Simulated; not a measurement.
# BaSbPt: a single-point run

Aim: a sound single-point run of BaSbPt. The structure is shown as the input types it.

Method: DFT, PBE, PAW with the program's default frozen-core files, fully relativistic files with spin-orbit coupling.

## Step 1: The structure to begin with

The structure is hexagonal, space group P-6m2 (No. 187). Conventional cell: a = 4.604 Å, b = 4.604 Å, c = 4.943 Å, α = 90.00°, β = 90.00°, γ = 120.00°. Ba (site symmetry -6m2) has 6 Pt at 3.63 Å and 6 Sb at 3.63 Å as nearest neighbours. Around Sb (site symmetry -6m2) lie 3 Pt at 2.66 Å. Around Pt (site symmetry -6m2) lie 3 Sb at 2.66 Å.

As a file:

```
CELL_PARAMETERS angstrom
4.60420 0.00000 0.00000
-2.30210 3.98735 0.00000
0.00000 0.00000 4.94254
ATOMIC_POSITIONS crystal
Ba 0.00000 0.00000 0.00000
Sb 0.66667 0.33333 0.50000
Pt 0.33333 0.66667 0.50000
```

## Step 2: Input and run

Contents of input.yaml:

```yaml
crystal:
  lattice:
    - [4.6041953641, 0.0, 0.0]
    - [-2.302097682, 3.9873501493, 0.0]
    - [0.0, 0.0, 4.9425416728]
  atoms:
    - { symbol: Ba, position: [0.0, 0.0, 0.0] }
    - { symbol: Sb, position: [0.6666666667, 0.3333333333, 0.5] }
    - { symbol: Pt, position: [0.3333333333, 0.6666666667, 0.5] }
kpoints:
  mp_grid: { grid: [9, 9, 7] }
  band_path:
    path:
      - [0.0, 0.0, 0.0]
      - [0.5, 0.0, 0.0]
      - [0.3333333333, 0.3333333333, 0.0]
      - [0.0, 0.0, 0.0]
      - [0.0, 0.0, 0.5]
      - [0.5, 0.0, 0.5]
      - [0.3333333333, 0.3333333333, 0.5]
      - [0.0, 0.0, 0.5]
      - [0.5, 0.0, 0.5]
    npoints: 8
scf:
  occupations: { method: fermi_dirac, width: 0.05 }
  mixing: { algorithm: broyden, beta: 1.0, ndim: 1, preconditioner: none }
  max_iter: 50
hamiltonian:
  xc: pbe
  pseudopotentials: { kind: paw_fr }
output:
  forces: true
  stress: true
  eigenvalues: true
magnetization:
  noncollinear: true
  spin_orbit: true
```

Launch:

```bash
$ dft run input.yaml --threads 1 --pin off --max-ram 3072MiB --backend cpu --events-out ev --progress --plain --runs-dir out
```

Q: Will this input give a usable result? If not, why, and what should change?

The program finished normally. Convergence says nothing about whether the input makes sense.

The suspect setting: scf.mixing.algorithm is broyden; scf.mixing.beta is 1.0; scf.mixing.ndim is 1; scf.mixing.preconditioner is none. What could go wrong: mixing too aggressive. Here it converged all the same; such a setting changes the road, not the converged state. Several mixing settings were changed at once, so this run can't tell how much each is to blame.

Run again and compare: delete scf.mixing.algorithm, scf.mixing.beta, scf.mixing.ndim and scf.mixing.preconditioner (the default then holds).

Timing: of two timed runs behind this (inputs of 3 atoms), the shorter took 1.8 min of wall time and the longer 7 min, on one thread of Arm Neoverse V2. The hosts were shared with other jobs. The program was a development build.
